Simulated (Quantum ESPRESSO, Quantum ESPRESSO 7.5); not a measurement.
# C(111), H on both faces, stepped through the number of bilayers

Wanted: a table for C(111), H on both faces against the number of bilayers, and what can be fitted to it.

Main program and level: Quantum ESPRESSO 7.5; plane-wave DFT, PBE, GBRV ultrasoft pseudopotentials.

### 1. The starting structure

It takes space group Fd-3m (No. 227, cubic). The conventional cell has a = 3.570 Å, b = 3.570 Å, c = 3.570 Å, α = 90.00°, β = 90.00°, γ = 90.00°. Nearest to C lie 4 C at 1.55 Å.

Set-up: All atoms relax in a periodic cell with 16 Å of vacuum in the starting cell; runs with a sawtooth field of 0 and 0.1 V/Å and a dipole correction follow on the relaxed atoms, and bands along a path. Fermi-Dirac smearing of 0.002 Ry. The slabs take the lattice constants of the bulk relaxed by the same program.

Members 4, 5, 6 and 7 took the same steps and show in the table alone.

### 2. Relaxing cell and ions of the reference

The bulk crystal is relaxed in cell and atoms; the members are built on its lattice constants.

Input file ref.vc.in:

```
&control
  prefix = 'ref.vc'
  outdir = './out'
  pseudo_dir = './pseudo'
  nstep = 40
  forc_conv_thr = 0.0003
  calculation = 'vc-relax'
/
&system
  ibrav = 0
  nat = 6
  ntyp = 1
  ecutwfc = 50
  ecutrho = 250
  occupations = 'smearing'
  smearing = 'fd'
  degauss = 0.002
/
&electrons
  conv_thr = 1e-09
  mixing_beta = 0.4
  electron_maxstep = 120
/
&ions
/
&cell
  press_conv_thr = 0.3
/
ATOMIC_SPECIES
  C   12.0110  c_pbe_v1.2.uspp.F.UPF
CELL_PARAMETERS angstrom
  2.52437120883597 0.00000000000000 0.00000000000000
  -1.26218560441799 2.18616959543399 0.00000000000000
  0.00000000000000 0.00000000000000 6.18342138302089
ATOMIC_POSITIONS crystal
  C   0.000000000000 0.000000000000 0.000000000000
  C   0.333333333333 0.666666666667 0.083333333333
  C   0.333333333333 0.666666666667 0.333333333333
  C   0.666666666667 0.333333333333 0.416666666667
  C   0.666666666667 0.333333333333 0.666666666667
  C   0.000000000000 0.000000000000 0.750000000000
K_POINTS automatic
  10 10 4 0 0 0
```

Launch:

```sh
> OMP_NUM_THREADS=1 mpirun -n 4 pw.x -nk 4 -in ref.vc.in > ref.vc.out
```

What it wrote:

```text
Program PWSCF v.7.5 starts
[citation notice left out]

     Parallel version (MPI & OpenMP), running on       4 processor cores
     Number of MPI processes:                 4
     Threads/MPI process:                     1

     MPI processes distributed on     1 nodes
[...]
Current dimensions of program PWSCF are:
     Max number of different atomic species (ntypx) = 10
     Max number of k-points (npk) =  40000
     Max angular momentum in pseudopotentials (lmaxx) =  4
     Found identity + (  0.3333 -0.3333  0.3333) symmetry
     This is a supercell, fractional translations are disabled
     Message from routine setup:
     using ibrav=0 with symmetry is DISCOURAGED, use correct ibrav instead

     K-points division:     npool     =       4
     Subspace diagonalization in iterative solution of the eigenvalue problem:
     a serial algorithm will be used

     G-vector sticks info
     --------------------
     sticks:   dense  smooth     PW     G-vecs:    dense   smooth      PW
     Sum         385     313     97                15263    11045    1889

     Using Slab Decomposition

     bravais-lattice index     =            0
     lattice parameter (alat)  =       4.7704  a.u.
     unit-cell volume          =     230.2833 (a.u.)^3
     number of atoms/cell      =            6
     number of atomic types    =            1
     number of electrons       =        24.00
     number of Kohn-Sham states=           16
     kinetic-energy cutoff     =      50.0000  Ry
     charge density cutoff     =     250.0000  Ry
     scf convergence threshold =      1.0E-09
     mixing beta               =       0.4000
     number of iterations used =            8  plain     mixing
     energy convergence thresh.=      1.0E-04
     force convergence thresh. =      3.0E-04
     press convergence thresh. =      3.0E-01
     Exchange-correlation= SLA  PW   PBE  PBE
                           (   1   4   3   4   0   0   0)
     nstep                     =           40

     celldm(1)=   4.770370  celldm(2)=   0.000000  celldm(3)=   0.000000
     celldm(4)=   0.000000  celldm(5)=   0.000000  celldm(6)=   0.000000

     crystal axes: (cart. coord. in units of alat)
               a(1) = (   1.000000   0.000000   0.000000 )
               a(2) = (  -0.500000   0.866025   0.000000 )
               a(3) = (   0.000000   0.000000   2.449490 )

     reciprocal axes: (cart. coord. in units 2 pi/alat)
               b(1) = (  1.000000  0.577350 -0.000000 )
               b(2) = (  0.000000  1.154701  0.000000 )
               b(3) = (  0.000000 -0.000000  0.408248 )

     PseudoPot. # 1 for C  read from file:
     ./pseudo/c_pbe_v1.2.uspp.F.UPF
     Pseudo is Ultrasoft + core correction, Zval =  4.0
     Generated by new atomic code, or converted to UPF format
     Using radial grid of  721 points,  4 beta functions with:
                l(1) =   0
                l(2) =   0
                l(3) =   1
                l(4) =   1
     Q(r) pseudized with  8 coefficients,  rinner =    1.100   1.100   1.100

     atomic species   valence    mass     pseudopotential
     C                 4.00    12.01100     C ( 1.00)

      6 Sym. Ops. (no inversion) found

   Cartesian axes

     site n.     atom                  positions (alat units)
         1        C      tau(   1) = (   0.0000000   0.0000000   0.0000000  )
         2        C      tau(   2) = (  -0.0000000   0.5773503   0.2041241  )
         3        C      tau(   3) = (  -0.0000000   0.5773503   0.8164966  )
         4        C      tau(   4) = (   0.5000000   0.2886751   1.0206207  )
         5        C      tau(   5) = (   0.5000000   0.2886751   1.6329932  )
         6        C      tau(   6) = (   0.0000000   0.0000000   1.8371173  )

     number of k points=    50  Fermi-Dirac smearing, width (Ry)=  0.0020
                       cart. coord. in units 2pi/alat
        k(    1) = (   0.0000000   0.0000000   0.0000000), wk =   0.0050000
        k(    2) = (   0.0000000   0.0000000   0.1020621), wk =   0.0100000
        k(    3) = (   0.0000000   0.0000000  -0.2041241), wk =   0.0050000
        k(    4) = (   0.0000000   0.1154701   0.0000000), wk =   0.0300000
        k(    5) = (   0.0000000   0.1154701   0.1020621), wk =   0.0300000
        k(    6) = (   0.0000000   0.1154701  -0.2041241), wk =   0.0300000
        k(    7) = (   0.0000000   0.2309401   0.0000000), wk =   0.0300000
        k(    8) = (   0.0000000   0.2309401   0.1020621), wk =   0.0300000
        k(    9) = (   0.0000000   0.2309401  -0.2041241), wk =   0.0300000
        k(   10) = (   0.0000000   0.3464102   0.0000000), wk =   0.0300000
[...]
k(   50) = (  -0.2000000  -0.4618802   0.1020621), wk =   0.0600000

     Dense  grid:    15263 G-vectors     FFT dimensions: (  25,  25,  60)

     Smooth grid:    11045 G-vectors     FFT dimensions: (  24,  24,  54)

     Estimated max dynamical RAM per process >      18.88 MB

     Estimated total dynamical RAM >      64.33 MB

     Initial potential from superposition of free atoms

     starting charge      23.9998, renormalised to      24.0000
     Starting wfcs are   24 randomized atomic wfcs

     total cpu time spent up to now is        0.5 secs

     per-process dynamical memory:    18.5 Mb

     Self-consistent Calculation

     iteration #  1     ecut=    50.00 Ry     beta= 0.40
     Davidson diagonalization with overlap
     ethr =  1.00E-02,  avg # of iterations =  2.5

     total cpu time spent up to now is        1.0 secs

     total energy              =     -68.90708083 Ry
     estimated scf accuracy    <       0.34012841 Ry

     iteration #  2     ecut=    50.00 Ry     beta= 0.40
[...]
total energy              =     -68.87711114 Ry
     estimated scf accuracy    <       0.09003187 Ry

     iteration #  3     ecut=    50.00 Ry     beta= 0.40
[...]
total energy              =     -68.88504770 Ry
     estimated scf accuracy    <       0.00078791 Ry

     iteration #  4     ecut=    50.00 Ry     beta= 0.40
[...]
total energy              =     -68.88537164 Ry
     estimated scf accuracy    <       0.00008244 Ry

     iteration #  5     ecut=    50.00 Ry     beta= 0.40
[...]
total energy              =     -68.88538740 Ry
     estimated scf accuracy    <       0.00000213 Ry

     iteration #  6     ecut=    50.00 Ry     beta= 0.40
[...]
Sum         385     313     97                15335    11045    1937

     Using Slab Decomposition

     bravais-lattice index     =            0
     lattice parameter (alat)  =       4.7704  a.u.
     unit-cell volume          =     230.5809 (a.u.)^3
     number of atoms/cell      =            6
     number of atomic types    =            1
     number of electrons       =        24.00
     number of Kohn-Sham states=           16
     kinetic-energy cutoff     =      50.0000  Ry
     charge density cutoff     =     250.0000  Ry
     scf convergence threshold =      1.0E-09
     mixing beta               =       0.4000
     number of iterations used =            8  plain     mixing
     press convergence thresh. =      3.0E-01
     Exchange-correlation= SLA  PW   PBE  PBE
                           (   1   4   3   4   0   0   0)

     celldm(1)=   4.770370  celldm(2)=   0.000000  celldm(3)=   0.000000
     celldm(4)=   0.000000  celldm(5)=   0.000000  celldm(6)=   0.000000

     crystal axes: (cart. coord. in units of alat)
               a(1) = (   1.000433   0.000000   0.000000 )
               a(2) = (  -0.500216   0.866400   0.000000 )
               a(3) = (   0.000000   0.000000   2.450533 )

     reciprocal axes: (cart. coord. in units 2 pi/alat)
               b(1) = (  0.999567  0.577100 -0.000000 )
               b(2) = ( -0.000000  1.154201  0.000000 )
               b(3) = (  0.000000 -0.000000  0.408074 )

     PseudoPot. # 1 for C  read from file:
     ./pseudo/c_pbe_v1.2.uspp.F.UPF
     Pseudo is Ultrasoft + core correction, Zval =  4.0
     Generated by new atomic code, or converted to UPF format
     Using radial grid of  721 points,  4 beta functions with:
                l(1) =   0
                l(2) =   0
                l(3) =   1
                l(4) =   1
     Q(r) pseudized with  8 coefficients,  rinner =    1.100   1.100   1.100

     atomic species   valence    mass     pseudopotential
     C                 4.00    12.01100     C ( 1.00)

      6 Sym. Ops. (no inversion) found

   Cartesian axes

     site n.     atom                  positions (alat units)
         1        C      tau(   1) = (  -0.0000000  -0.0000000   0.0000001  )
         2        C      tau(   2) = (  -0.0000000   0.5776002   0.2042111  )
         3        C      tau(   3) = (  -0.0000000   0.5776002   0.8168446  )
         4        C      tau(   4) = (   0.5002164   0.2888001   1.0210555  )
         5        C      tau(   5) = (   0.5002164   0.2888001   1.6336886  )
         6        C      tau(   6) = (  -0.0000000  -0.0000000   1.8378996  )

     number of k points=    50  Fermi-Dirac smearing, width (Ry)=  0.0020
                       cart. coord. in units 2pi/alat
        k(    1) = (   0.0000000   0.0000000   0.0000000), wk =   0.0050000
        k(    2) = (   0.0000000   0.0000000   0.1020186), wk =   0.0100000
        k(    3) = (   0.0000000   0.0000000  -0.2040372), wk =   0.0050000
        k(    4) = (  -0.0000000   0.1154201   0.0000000), wk =   0.0300000
        k(    5) = (  -0.0000000   0.1154201   0.1020186), wk =   0.0300000
        k(    6) = (  -0.0000000   0.1154201  -0.2040372), wk =   0.0300000
        k(    7) = (  -0.0000000   0.2308402   0.0000000), wk =   0.0300000
        k(    8) = (  -0.0000000   0.2308402   0.1020186), wk =   0.0300000
        k(    9) = (  -0.0000000   0.2308402  -0.2040372), wk =   0.0300000
        k(   10) = (  -0.0000000   0.3462603   0.0000000), wk =   0.0300000
[...]
k(   50) = (  -0.1999135  -0.4616804   0.1020186), wk =   0.0600000

     Dense  grid:    15335 G-vectors     FFT dimensions: (  25,  25,  60)

     Smooth grid:    11045 G-vectors     FFT dimensions: (  24,  24,  54)

     Estimated max dynamical RAM per process >      19.05 MB

     Estimated total dynamical RAM >      64.96 MB

     Initial potential from superposition of free atoms

     starting charge      23.9998, renormalised to      24.0000
     Starting wfcs are   24 randomized atomic wfcs

     total cpu time spent up to now is       10.9 secs

     per-process dynamical memory:    18.5 Mb

     Self-consistent Calculation

     iteration #  1     ecut=    50.00 Ry     beta= 0.40
     Davidson diagonalization with overlap
     c_bands:  1 eigenvalues not converged
     c_bands:  1 eigenvalues not converged
     ethr =  1.00E-06,  avg # of iterations = 16.1

     total cpu time spent up to now is       12.4 secs

     total energy              =     -68.90423228 Ry
     estimated scf accuracy    <       0.34924437 Ry

[...]
iteration #  7     ecut=    50.00 Ry     beta= 0.40
[...]
End of self-consistent calculation

          k = 0.0000 0.0000 0.0000 (  1395 PWs)   bands (ev):

    -8.1258  -5.1214  -5.1214   3.9402   3.9402  10.9619  10.9619  10.9619
    10.9619  13.2725  13.2725  13.2725  18.8538  18.8538  18.8540  21.5337

          k = 0.0000 0.0000 0.1020 (  1412 PWs)   bands (ev):

    -7.9342  -6.4171  -3.5502   1.4441   6.7084  10.6038  10.6038  11.5337
    11.5337  12.0524  12.9515  12.9515  19.2745  19.2745  19.5648  21.0446

          k = 0.0000 0.0000-0.2040 (  1406 PWs)   bands (ev):

    -7.3619  -7.3619  -2.3752  -0.0454   9.5326   9.5326  10.4826  10.4826
    12.2538  12.2538  12.2538  12.2538  20.1896  20.1896  20.1896  20.1896

          k =-0.0000 0.1154 0.0000 (  1379 PWs)   bands (ev):

    -7.8806  -4.8858  -4.8848   4.1069   4.1176   9.3892  10.0511  10.4814
    11.1351  11.8860  12.6313  12.9803  19.0536  19.6583  19.7817  20.5718

          k =-0.0000 0.1154 0.1020 (  1388 PWs)   bands (ev):

    -7.6895  -6.1761  -3.3230   1.6527   6.8135   9.2774  10.4462  10.5095
    11.0862  11.2308  12.0268  12.9359  19.3607  19.8755  19.9777  20.2922

          k =-0.0000 0.1154-0.2040 (  1388 PWs)   bands (ev):

    -7.1186  -7.1184  -2.1585   0.1788   9.4421   9.4924   9.5224  10.0942
    10.4887  11.0891  11.9406  12.5961  19.0055  19.8847  21.0668  21.2683

[...]
the Fermi energy is    16.8245 ev

!    total energy              =     -68.88539481 Ry
     estimated scf accuracy    <          4.2E-10 Ry
     smearing contrib. (-TS)   =      -0.00000000 Ry
     internal energy E=F+TS    =     -68.88539481 Ry

     The total energy is F=E-TS. E is the sum of the following terms:
     one-electron contribution =      24.01929947 Ry
     hartree contribution      =       5.81191817 Ry
     xc contribution           =     -22.09560010 Ry
     ewald contribution        =     -76.62101235 Ry

     convergence has been achieved in   7 iterations

     Forces acting on atoms (cartesian axes, Ry/au):

     atom    1 type  1   force =     0.00000000   -0.00000000    0.00000145
     atom    2 type  1   force =     0.00000000    0.00000000    0.00000009
     atom    3 type  1   force =     0.00000000   -0.00000000    0.00000006
     atom    4 type  1   force =     0.00000000   -0.00000000   -0.00000190
     atom    5 type  1   force =    -0.00000000    0.00000000    0.00000051
     atom    6 type  1   force =     0.00000000   -0.00000000   -0.00000021

     Total force =     0.000002     Total SCF correction =     0.000017
     SCF correction compared to forces is large: reduce conv_thr to get better values

     Computing stress (Cartesian axis) and pressure

          total   stress  (Ry/bohr**3)                   (kbar)     P=        0.00
   0.00000007   0.00000000   0.00000000            0.01        0.00        0.00
   0.00000000   0.00000007   0.00000000            0.00        0.01        0.00
  -0.00000000  -0.00000000  -0.00000013           -0.00       -0.00       -0.02

[...]
=------------------------------------------------------------------------------=
   JOB DONE.
=------------------------------------------------------------------------------=
```

Elapsed: 17 s, on 4 MPI ranks of Arm Neoverse V1, shared host; peak memory 0.28 GiB; 66 s of CPU time.

Little changed from the start: no atom moved by 0.005 Å and no cell edge by 0.1 %.

 The last row is no step: it is a fresh SCF in the final cell with a new plane-wave basis, -0 meV from the row before.

This step gave:

| Property | Result |
| --- | --- |
| free energy | -937.2335 eV |
| Fermi energy | 16.82 eV |

(Continued in part 2 of 10.)

[Logs are printed without paths, hosts, clocks, repeated set-up lines and the standing remarks that a program may print on its own settings, such as how far it seeks lower states.]

[Hosts, paths, dates, database ids (printed as entryN), source tags and the programs' standing remarks are cut or masked in the printed files.]

[Maps of the electrostatic potential energy from the unnamed code leave out the sawtooth potential of an applied field or a dipole correction, so their vacuum need not be flat; planar profiles and work functions include it.]
